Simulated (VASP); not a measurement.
SiS2, 3 atoms in the cell. The cell holds a sheet with vacuum, 3 atoms: a = 3.386 Å, b = 3.386 Å, c = 28.805 Å, α = 90.00°, β = 90.00°, γ = 90.00°. The cell was built by a generator and needn't be a form met in nature. The cell isn't the ideal one: species swapped into a sheet of the ZnS2 type.

* Program: VASP 6.6.1
* Task: single point
* Functional: PBE
* Potentials or basis: VASP PAW PBE potentials, release 64 (Si, S)
* Cutoff: 520 eV
* k mesh: 8 × 8 × 1
* Occupations: gaussian, width 0.02 eV
* Spin: no spin polarisation
* Dipole correction: yes
* Further INCAR settings: ALGO = Normal; EDIFF = 1e-06; NBANDS = 15

Potentials or basis: VASP PAW PBE potentials, release 64 (Si, S).

The run is started by

```sh
$ cat potpaw_PBE.64/Si/POTCAR potpaw_PBE.64/S/POTCAR > POTCAR
$ mpirun -np 1 vasp_std > vasp.out
```

Hardware: 1 thread of AMD EPYC 9R45 96-Core Processor (Zen 5), with other jobs on the host.

How long does it take, and how much memory?

It took 78 s on 1 thread of AMD EPYC 9R45 96-Core Processor (Zen 5), on a shared host, peak memory 0.4 GiB. Counts: scf iterations 23, k points 15.
